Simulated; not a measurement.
# A plane-wave run on ZrRu

input.yaml

```yaml
crystal:
  lattice:
    - [3.135416, 0.0, 0.0]
    - [0.0, 3.135416, 0.0]
    - [0.0, 0.0, 3.135416]
  atoms:
    - { symbol: Ru, position: [0.0, 0.0, 0.0] }
    - { symbol: Zr, position: [0.5, 0.5, 0.5] }
  symmetry: { tolerance: 0.0003 }
kpoints:
  mp_grid: { grid: [11, 11, 11], shift: [0, 0, 0] }
  band_path:
    path:
      - [0.0, 0.0, 0.0]
      - [0.0, 0.5, 0.0]
      - [0.5, 0.5, 0.0]
      - [0.0, 0.0, 0.0]
      - [0.5, 0.5, 0.5]
      - [0.0, 0.5, 0.0]
    npoints: 10
magnetization:
  spin_polarized: false
scf:
  occupations: { method: fermi_dirac, width: 0.0885 }
  lower_state_search: "off"
  max_iter: 200
hamiltonian:
  pseudopotentials: { kind: paw }
  xc: { exchange: pbe, correlation: pbe }
basis:
  ecutwfc: 420
  fft_grid_basis: typed
output:
  forces: true
  stress: true
  eigenvalues: true
  bader: true
  populations: true
  elf: true
  write_potential: true
  volumetric_format: npy
  dos:
    e_range: [-12, 8]
    de: 0.05
    projected: { site_lists: { Ru: [Ru], Zr: [Zr] } }
checkpoint:
  read: saved_state
```

The saved state is an earlier solution for the same cell, perhaps on another mesh. 

Parts of the output:

```
Pseudopotentials: kind: paw
Pseudopotential: Ru, paw, valence charge 16, recommended cutoff 420 eV (normal), Ru.paw
Pseudopotential: Zr, paw, valence charge 12, recommended cutoff 420 eV (normal), Zr.paw
Functional definition: unnamed
  exchange = pbe_x
  correlation = pbe_c
Crystal: 2 atoms, lattice volume = 30.824 Å³
Basis set: ecut = 420 eV, 619 PW (Γ), exchange–correlation on 48×48×48 points (8 copies of the dense FFT grid, shifted against one another)
Bands: 18, of which v1, the nominal top of the filled ones, is band 14 counted from 1 (13 counted from 0)
Symmetry: 48 space group operations
Space group: Pm-3m (ITA 221), of the structure as read, at distance tolerance 9.4e-4 Å
k-points: 56 of 1331
Initial density: read from a saved state, or passed on in memory by an earlier SCF of this step, an earlier step, the calling program or the single point that the run made first
Functional: x = pbe(κ = 0.804, μ = 0.2195), c = pbe(β = 0.0667)
Free energy (F): -10063.4896 eV
Harris-Foulkes:  -10063.4896 eV  (|F-HF|=9.09e-12)
Internal energy: -10063.4737 eV  (E = F + TS)
E sigma→0 (E₀):  -10063.4817 eV
Entropy (-TS):   -0.0159 eV (-7.945 meV/atom)
Fermi energy:    21.5289 eV
--- Per-component energies (eV) ---
  E_band       = -94.9410
  E_kinetic    = 860.3911
  E_local      = -1884.7660  (includes V_loc(G=0)·N_el)
  E_nonlocal   = 424.0374
  E_hartree    = 622.7778
  E_xc         = -356.7159
  E_vxc        = -436.1607  (∫ρ·V_xc dr)
  E_paw        = -6415.9683  (= ΣΔE_a)
  E_vpaw       = -303.9980  (= ΣTr[D̂ρ^β])
  E_aug_tail   = -0.0001  (compensation charges beyond the density's cutoff)
  E_ewald      = -3313.2297
  E_smearing   = -0.0159  (= −TS)
--- Stress (GPa, compression-positive) ---
       29.8165       0.0000       0.0000
        0.0000      29.8165       0.0000
        0.0000       0.0000      29.8165
  P = ⅓ Tr σ = 29.8165 GPa (298.165 kbar)
```

Absolute energies hang on the potentials; compare differences alone.

Origin: a known structure type with other elements, at an estimated volume, so it need not be a known compound. Caveats: atoms or cell far from equilibrium.

The run behind this (2 atoms in its input) needed 14 s of wall time on one thread (processor not recorded). The program was a development build.
